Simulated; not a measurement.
# LaN (zincblende): how the settings move a single-point run, part 2 of 2

Aim: see which settings change the result for LaN (zincblende), by how much, and at what cost.

Reference level DFT PBE, scalar-relativistic, plane waves, PAW.

### 5 Changing settings: xc revpbe, hubbard.sites [{species: La, l: f, u_eff: 5.0}], hubbard.double_counting fll, mixing.algorithm msr1, mixing.beta 0.3

input.yaml reads:

```yaml
crystal:
  lattice:
    - [0.0, 2.8064815652, 2.8064815652]
    - [2.8064815652, 0.0, 2.8064815652]
    - [2.8064815652, 2.8064815652, 0.0]
  atoms:
    - { symbol: La, position: [0.0, 0.0, 0.0] }
    - { symbol: "N", position: [0.25, 0.25, 0.25] }
basis:
  ecutwfc: 420
  ecutrho_ratio: 4
kpoints:
  mp_grid: { grid: [8, 8, 8] }
hamiltonian:
  xc: revpbe
  hubbard: { sites: [{ species: La, l: f, u_eff: 5.0 }], double_counting: fll }
scf:
  occupations: { method: gaussian, width: 0.05 }
  mixing: { algorithm: msr1, beta: 0.3 }
output:
  forces: true
  stress: true
```

Run with:

```sh
$ dft run input.yaml --threads 4 --pin off --max-ram 6144MiB --backend cpu --events-out ev --progress --plain --runs-dir out
```

The log of the run:

```text
Warning: RAYON_NUM_THREADS=4 ignored (pool sized by the plan → 4); use --threads N
La: projections on atomic orbitals take those of the free atom [Kr 4d10] 4f0 5s2 5p6 5d1 6s2, of charge +0.00 (hamiltonian.pseudopotentials.projection_atoms); the dataset's partial waves leave at most 1.9e-5 of an orbital's norm unspanned inside its sphere
N: projections on atomic orbitals take those of the free atom [He] 2s2 2p3, of charge +0.00 (hamiltonian.pseudopotentials.projection_atoms); the dataset's partial waves leave at most 9.3e-9 of an orbital's norm unspanned inside its sphere
Engine: dft, aarch64-unknown-linux-gnu
Pseudopotentials: kind: paw
Pseudopotential: La, paw, valence charge 11, recommended cutoff 420 eV (normal), La.paw
Pseudopotential: N, paw, valence charge 5, recommended cutoff 420 eV (normal), N.paw
Functional definition: revPBE
  parameter kappa = 1.245
  parameter beta = 0.06672455060314922
  exchange = pbe_x(kappa = kappa, mu = beta*pi^2/3)
  correlation = pbe_c(beta = beta)
Crystal: 2 atoms, lattice volume = 44.210 Å³
Basis set: ecut = 420 eV, 869 PW (Γ), exchange–correlation on 54×54×54 points (8 copies of the dense FFT grid, shifted against one another)
Bands: 12, of which v1, the nominal top of the filled ones, is band 8 counted from 1 (7 counted from 0)
Symmetry: 24 space group operations
Space group: F-43m (ITA 216), of the structure as read, at distance tolerance 3.5e-5 Å
k-points: 29 of 512 (time reversal used)
Non-local potential: La, projectors of the file, l = 0: 3, l = 1: 2, l = 2: 2, l = 3: 3
Non-local potential: N, projectors of the file, l = 0: 2, l = 1: 2, l = 2: 1
PAW form: soft (Blöchl's): semilocal exchange-correlation on the pseudo side does not see the compensation charge
PAW frozen core: La, regenerated for the run's functional, and the local potential with it (the file was generated under x = pbe(κ = 0.804, μ = 0.2195149727645171), c = pbe(β = 0.06672455060314922))
PAW frozen core: N, regenerated for the run's functional, and the local potential with it (the file was generated under x = pbe(κ = 0.804, μ = 0.2195149727645171), c = pbe(β = 0.06672455060314922))
PAW one-centre angular grid: La, 590 points (default); XC on 64 Gauss nodes
PAW one-centre angular grid: N, 110 points (default); XC on 64 Gauss nodes
Initial density: superposition of atomic densities (chi_scale 0.1, normalization cell, long waves kept (reshape's long-wave potential 0.00 eV rms))
Initial wavefunctions: pseudopotential atomic-orbital guess
Functional: x = revpbe(κ = 1.245, μ = 0.2195149727645171), c = pbe(β = 0.06672455060314922)
SCF iter   1: F=—  HF=-6644.590926 eV  |F-HF|=—  |Δ(HF+E_count)|=         —  Δρ=5.57e-2  dr2=2.56e0  ethr=3.10e-3  ⟨swp⟩=4.1  Hψ=1737  notcnv=0
preconditioner: auto → none  [insulator: Δε(μ)=2.348 eV  Ē_g=13.285 eV  σ=0.050 eV  W_gap=1.00  n_scr=14 (ndim 8)  ℏωp=20.9 eV  f_vac=0.000  D(μ)=0.00/eV (n_scr^D=0)  ε∞_Penn≈3.5]
SCF iter   2: F=—  HF=-6644.174029 eV  |F-HF|=—  |Δ(HF+E_count)|=   4.17e-1  Δρ=3.91e-2  dr2=4.77e-1  ethr=3.10e-3  ⟨swp⟩=2.8  Hψ=853  notcnv=0
SCF iter   3: F=—  HF=-6644.126377 eV  |F-HF|=—  |Δ(HF+E_count)|=   4.77e-2  Δρ=1.99e-2  dr2=1.75e-1  ethr=2.98e-3  ⟨swp⟩=2.2  Hψ=552  notcnv=0
SCF iter   4: F=—  HF=-6644.129558 eV  |F-HF|=—  |Δ(HF+E_count)|=   3.18e-3  Δρ=8.58e-3  dr2=3.37e-2  ethr=1.10e-3  ⟨swp⟩=2.0  Hψ=464  notcnv=0
SCF iter   5: F=—  HF=-6644.134570 eV  |F-HF|=—  |Δ(HF+E_count)|=   5.01e-3  Δρ=1.88e-3  dr2=2.18e-3  ethr=2.11e-4  ⟨swp⟩=2.8  Hψ=577  notcnv=0
SCF iter   6: F=—  HF=-6644.135543 eV  |F-HF|=—  |Δ(HF+E_count)|=   9.74e-4  Δρ=2.40e-4  dr2=2.63e-5  ethr=1.36e-5  ⟨swp⟩=3.0  Hψ=595  notcnv=0
SCF iter   7: F=—  HF=-6644.135574 eV  |F-HF|=—  |Δ(HF+E_count)|=   3.01e-5  Δρ=2.04e-5  dr2=2.71e-7  ethr=1.64e-7  ⟨swp⟩=2.1  Hψ=559  notcnv=0
SCF iter   8: F=-6644.135574 eV  HF=-6644.135574 eV  |F-HF|=9.32e-10  |Δ(HF+E_count)|=   5.05e-7  Δρ=9.63e-7  dr2=3.87e-10  ethr=6.25e-10  ⟨swp⟩=5.0  Hψ=1271  notcnv=0
SCF 1 converged in 8 iterations: F = -6644.135574 eV  dr2 = 3.87e-10
SCF converged after 8 iterations
Free energy (F): -6644.135574 eV
Harris-Foulkes:  -6644.135574 eV  (|F-HF|=9.32e-10)
Internal energy: -6644.135574 eV  (E = F + TS)
E sigma→0 (E₀):  -6644.135574 eV
Fermi energy:    10.132873 eV
--- Per-component energies (eV) ---
  E_band       = -31.791427
  E_kinetic    = 323.560135
  E_local      = -578.960092  (includes V_loc(G=0)·N_el)
  E_nonlocal   = 138.337972
  E_hartree    = 195.296426
  E_xc         = -201.395636
  E_vxc        = -225.923174  (∫ρ·V_xc dr)
  E_hubbard    = 0.302270  (on-site DFT+U / exact-exchange correction)
  E_vhub       = 0.299346  (the Hubbard potential's part of the band-sum identity)
  E_paw        = -5549.435817  (= ΣΔE_a)
  E_vpaw       = -79.698747  (= ΣTr[D̂ρ^β])
  E_aug_tail   = 0.000091  (compensation charges beyond the density's cutoff)
  E_ewald      = -971.787250
  E_core_change = -0.053671  (= ΣΔE_core)
  E_smearing   = -0.000000  (= −TS)
  E_closure    = 0.000000  (closes the sum)
  Σ components = -6644.135574   (vs F -6644.135574, Δ=0.00e0)
--- Forces (eV/Å), atoms counted from 1 ---
  atom   1  La     0.00000000     0.00000000    -0.00000000
  atom   2  N     -0.00000000     0.00000000    -0.00000000
  max |Σ_I F_I| component: 3.56e-16 eV/Å
--- Stress (GPa, compression-positive) ---
        3.337234       0.000000      -0.000000
        0.000000       3.337234       0.000000
       -0.000000       0.000000       3.337234
  P = ⅓ Tr σ = 3.3372 GPa (33.372 kbar)
Occupation matrices written to <dir>
```

Wall time 1.8 s (4 threads of Arm Neoverse N1, shared host); peak memory 0.34 GiB.

A change of functional puts the total energy on another scale; the pressure goes from 0.0 to 3.3 GPa and the gap on the mesh goes from 1.17 to 1.47 eV. The Hubbard U changed too. Cost: 8 SCF cycles against 6, 1.8 s against 1.1 s.

### 6 Side by side

The summary covers parts 1 to 2.

| run | ending | energy change | pressure (GPa) | gap (eV) | force (eV/Å) | cycles | time |
| --- | --- | --- | --- | --- | --- | --- | --- |
| reference | converged | 0 | 0.0 | 1.17 | 0.00 | 6 | 1.1 s |
| 1: lower_state_search standard, n_extra_bands 2 | converged | 0.0 meV/atom | 0.0 | 1.17 | 0.00 | 6 | 1.5 s |
| 2: xc r2scan, pseudopotentials.kind paw, pseudopotentials.source jth | converged | not comparable | 0.2 | 1.50 | 0.00 | 8 | 2 s |
| 3: xc revpbe, hubbard.sites [{species: La, l: f, u_eff: 5.0}], hubbard.double_counting fll, mixing.algorithm msr1, mixing.beta 0.3 | converged | not comparable | 3.3 | 1.47 | 0.00 | 8 | 1.8 s |

Times don't compare one to one where runs were asked for different outputs or read a saved state (see the inputs); cycles may leave out searches for a lower state.

Residual by cycle in the longest SCF loop of each run; runs are numbered as in the table. The quantity is the density residual dr2, in eV.

| cycle | reference | run 1 | run 2 | run 3 |
| --- | --- | --- | --- | --- |
| 1 | 0.00868 | 0.0086 | 2.03 | 2.56 |
| 2 | 0.0116 | 0.0114 | 0.998 | 0.477 |
| 3 | 3.9e-4 | 3.9e-4 | 0.226 | 0.175 |
| 4 | 1.2e-5 | 1.1e-5 | 0.0286 | 0.0337 |
| 5 | 4.7e-7 | 4.3e-7 | 6.1e-4 | 0.00218 |
| 6 | 2.7e-8 | 2.1e-8 | 4.1e-5 | 2.6e-5 |
| 7 | - | - | 8.7e-7 | 2.7e-7 |
| 8 | - | - | 8.4e-9 | 3.9e-10 |

«lower_state_search standard, n_extra_bands 2» leaves the energy as it was. Run 2 ran under the cutoff that the potentials recommend, as the log warns, so basis error is mixed into its values, and swamps them where the cutoff is far short. A changed U is a change of model: its shifts are not errors of convergence. The gap of the reference lacks spin-orbit coupling, though the cell holds La.
